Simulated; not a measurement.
# Calculated with an electronic-structure code: KVF$_{3}$, settings compared

input.yaml:

```yaml
crystal:
  lattice:
    - [4.22467584, 0.0, 0.0]
    - [0.0, 4.22467584, 0.0]
    - [0.0, 0.0, 4.22467584]
  atoms:
    - { symbol: V, position: [0.0, 0.0, 0.0], spin: 2.3 }
    - { symbol: F, position: [0.5, 0.0, 0.0] }
    - { symbol: F, position: [0.0, 0.5, 0.0] }
    - { symbol: F, position: [0.0, 0.0, 0.5] }
    - { symbol: K, position: [0.5, 0.5, 0.5] }
kpoints:
  mp_grid: { grid: [4, 4, 4], shift: [0, 0, 0] }
magnetization:
  spin_polarized: true
scf:
  occupations: { method: fermi_dirac }
hamiltonian:
  pseudopotentials: { kind: paw }
  xc: pbe
  hubbard:
    sites: [{ species: V, l: d, u_eff: 5.21 }]
    projectors: all-electron-ortho-atomic
basis:
  ecutwfc: 420
output:
  forces: true
  stress: true
  eigenvalues: true
relax:
  max_steps: 40
  cell: {}
```

Run with:

```bash
dft run input.yaml --threads 1 --pin off --max-ram 2560MiB --backend cpu --events-out ev --progress --plain --runs-dir out
```

Origin of the cell: a known structure type with other elements, at an estimated volume, so it need not be a known compound.

The smearing width isn't typed, so it takes its default of 0.1 eV.

Output of this run (shortened):

```
SCF iter   1: F=—  HF=-6885.532042 eV  Δρ=2.02e-1  dr2=6.30e1  dr2_m=3.25e0  M=3.281 μB ∫|m|=4.057 μB
SCF iter   2: F=—  HF=-6877.134108 eV  Δρ=3.61e-2  dr2=2.69e0  dr2_m=2.93e-1  M=3.000 μB ∫|m|=3.298 μB  defer=6
SCF iter   3: F=—  HF=-6877.778843 eV  Δρ=3.11e-2  dr2=1.25e0  dr2_m=2.36e-1  M=3.000 μB ∫|m|=3.199 μB  defer=6
SCF iter   4: F=—  HF=-6878.074294 eV  Δρ=2.04e-2  dr2=1.31e-1  dr2_m=1.72e-1  M=3.000 μB ∫|m|=3.122 μB  defer=10
SCF iter   5: F=—  HF=-6878.468664 eV  Δρ=1.44e-2  dr2=6.56e-2  dr2_m=9.17e-2  M=3.000 μB ∫|m|=3.103 μB  defer=17
[… 13 lines left out …]
SCF iter  19: F=—  HF=-6878.879189 eV  Δρ=2.68e-6  dr2=2.15e-8  dr2_m=1.04e-9  M=3.000 μB ∫|m|=3.049 μB  defer=4
SCF iter  20: F=-6878.879189 eV  HF=-6878.879189 eV  Δρ=1.48e-6  dr2=7.98e-9  dr2_m=1.41e-10  M=3.000 μB ∫|m|=3.049 μB
SCF iter  21: F=-6878.879189 eV  HF=-6878.879189 eV  Δρ=7.43e-7  dr2=1.41e-9  dr2_m=3.00e-11  M=3.000 μB ∫|m|=3.049 μB
SCF iter  22: F=-6878.879189 eV  HF=-6878.879189 eV  Δρ=5.67e-7  dr2=4.80e-10  dr2_m=7.73e-12  M=3.000 μB ∫|m|=3.049 μB
SCF iter  23: F=-6878.879189 eV  HF=-6878.879189 eV  Δρ=1.29e-7  dr2=1.99e-11  dr2_m=1.10e-12  M=3.000 μB ∫|m|=3.049 μB
relax step   1: F+E_penalty+E_count = -6878.879189 eV  Δ(F+E_penalty+E_count) = +0.000e0 eV  max|allowed force component| = 0.0 eV/Å  Δτ_max = 0.0000 Å  P = +0.818 GPa  Ω = 75.402 Å³  (23 SCF […]
relax step   2: F+E_penalty+E_count = -6878.879390 eV  Δ(F+E_penalty+E_count) = -2.005e-4 eV  max|allowed force component| = 0.0 eV/Å  Δτ_max = 0.0000 Å  P = +0.247 GPa  Ω = 76.013 Å³  energy […]
relax step   3: F+E_penalty+E_count = -6878.878805 eV  Δ(F+E_penalty+E_count) = +5.850e-4 eV  max|allowed force component| = 0.0 eV/Å  Δτ_max = 0.0000 Å  P = +0.003 GPa  Ω = 76.280 Å³  energy […]
relax step   4: F+E_penalty+E_count = -6878.881660 eV  Δ(F+E_penalty+E_count) = -2.855e-3 eV  max|allowed force component| = 0.0 eV/Å  Δτ_max = 0.0000 Å  P = +0.085 GPa  Ω = 76.280 Å³  stress off target by 8.54e-2 GPa […]
relax step   5: F+E_penalty+E_count = -6878.881405 eV  Δ(F+E_penalty+E_count) = +2.553e-4 eV  max|allowed force component| = 0.0 eV/Å  Δτ_max = 0.0000 Å  P = +0.006 GPa  Ω = 76.374 Å³  energy […]
relax step   6: F+E_penalty+E_count = -6878.881759 eV  Δ(F+E_penalty+E_count) = -3.547e-4 eV  max|allowed force component| = 0.0 eV/Å  Δτ_max = 0.0000 Å  P = +0.010 GPa  Ω = 76.374 Å³  stress off target by 9.85e-3 GPa […]
a single-point calculation of the run's input, under the relaxation's own `scf.mixing.negative_modes` where the relaxation goes by `scf.lower_state_search: light` itself or types `scf.max_ite […]
SCF converged after 5 iterations
Magnetization: 3.0000 μB (23.0000 up, 20.0000 down)
Absolute magnetization: 3.0507 μB (∫|ρ↑−ρ↓|, with the PAW one-centre terms)
Spin contamination: 0.0033 ħ² per cell (⟨S²⟩ above its minimum at these occupations)
Per-site moments (μB) at R_I (Å): [(2.304698, 0.875069), (0.015440, 0.875069), (0.015440, 0.875069), (0.015440, 0.875069), (0.002713, 1.237535)]
Free energy (F): -6878.881759 eV
Harris-Foulkes:  -6878.881759 eV  (|F-HF|=5.37e-11)
Internal energy: -6878.881759 eV  (E = F + TS)
E sigma→0 (E₀):  -6878.881759 eV
Entropy (-TS):   -0.000000 eV (-0.000 meV/atom)
Fermi energy:    7.216482 eV
--- Per-component energies (eV) ---
  E_band       = -449.471093
  E_kinetic    = 1207.427297
  E_local      = -3810.557713  (includes V_loc(G=0)·N_el)
  E_nonlocal   = 195.052998
  E_hartree    = 1515.562541
  E_xc         = -503.475061
  E_vxc        = -634.744254  (∫ρ·V_xc dr)
  E_hubbard    = 1.042062  (on-site DFT+U / exact-exchange correction)
  E_vhub       = -6.828046  (the Hubbard potential's part of the band-sum identity)
  E_paw        = -2500.852667  (= ΣΔE_a)
  E_vpaw       = -430.952837  (= ΣTr[D̂ρ^β])
  E_aug_tail   = 0.006415  (compensation charges beyond the density's cutoff)
  E_ewald      = -2983.087632
  E_smearing   = -0.000000  (= −TS)
  Σ components = -6878.881759   (vs F -6878.881759, Δ=0.00e0)
--- Forces (eV/Å), atoms counted from 1 ---
  atom   1  V      0.000000     0.000000    -0.000000
  atom   2  F      0.000000     0.000000     0.000000
  atom   3  F     -0.000000     0.000000     0.000000
  atom   4  F      0.000000     0.000000    -0.000000
  atom   5  K     -0.000000     0.000000     0.000000
  max |Σ_I F_I| component: 0.0 eV/Å
--- Stress (GPa, compression-positive) ---
        0.009848       0.000000      -0.000000
        0.000000       0.009848      -0.000000
       -0.000000      -0.000000       0.009848
  P = ⅓ Tr σ = 0.0098 GPa (0.098 kbar)
--- Relaxed structure (4 steps of the walk, 4 accepted, 2 SCFs on fresh bases) ---
  F+E_penalty+E_count = -6878.881759 eV   max|allowed force component| = 0.0 eV/Å   (the final SCF, on the basis selected at the relaxed cell)
  cell:  # Å, volume = 76.3739 Å³
    - [4.242759, 0.0, 0.0]
    - [0.0, 4.242759, 0.0]
    - [0.0, 0.0, 4.242759]
  atoms:
    - { symbol: V, position: [0.0, 0.0, 0.0] }
    - { symbol: F, position: [0.5, 0.0, 0.0] }
    - { symbol: F, position: [0.0, 0.5, 0.0] }
    - { symbol: F, position: [0.0, 0.0, 0.5] }
    - { symbol: K, position: [0.5, 0.5, 0.5] }
```

The same input was run again with these changes:

1. `accuracy` default → low; `hamiltonian.hubbard` { sites: [{ species: V, l: d, u_eff: 5.21 }], projectors: all-electron-ortho-atomic } → { sites: [{ species: V, l: d, u_eff: 1.0 }], double_counting: fll }
2. `scf.eigensolver.kind` default → davidson
3. `kpoints.mp_grid.grid` [4, 4, 4] → [3, 3, 3]; `scf.n_extra_bands` default → 4; `hamiltonian.hubbard` { sites: [{ species: V, l: d, u_eff: 5.21 }], projectors: all-electron-ortho-atomic } → { sites: [{ species: V, l: d, u_eff: 6.0 }], double_counting: fll }
4. `crystal.lattice` scaled; `scf.max_iter` default → 50

```csv
run,end,SCF iterations,volume (Å³/atom),max force component (eV/Å),moment (μB),ΔE(σ→0) (meV/atom)
base,converged,64,15.27,0.000,3.00,0
1,converged,53,14.76,0.000,3.00,–
2,converged,64,15.27,0.000,3.00,0.00
3,converged,61,15.38,0.000,3.00,–
4,converged,177,15.28,0.000,3.00,–
```

Energies are compared only where functional, datasets, charge and starting cell are the same.

Not properties of the system: run 1 (too coarse or loose: `accuracy` = low), run 3 (too coarse or loose: `kpoints.mp_grid.grid` = [3, 3, 3]).

Caveats of the base run: one start, so the magnetic state may not be the lowest; the end state was compared with a single point and may differ; the relaxation held the start's symmetry, so the end may be a saddle point.

Time of the base run: 29 s of wall time on 1 CPU thread(s) of a shared host, from the program's own first density.
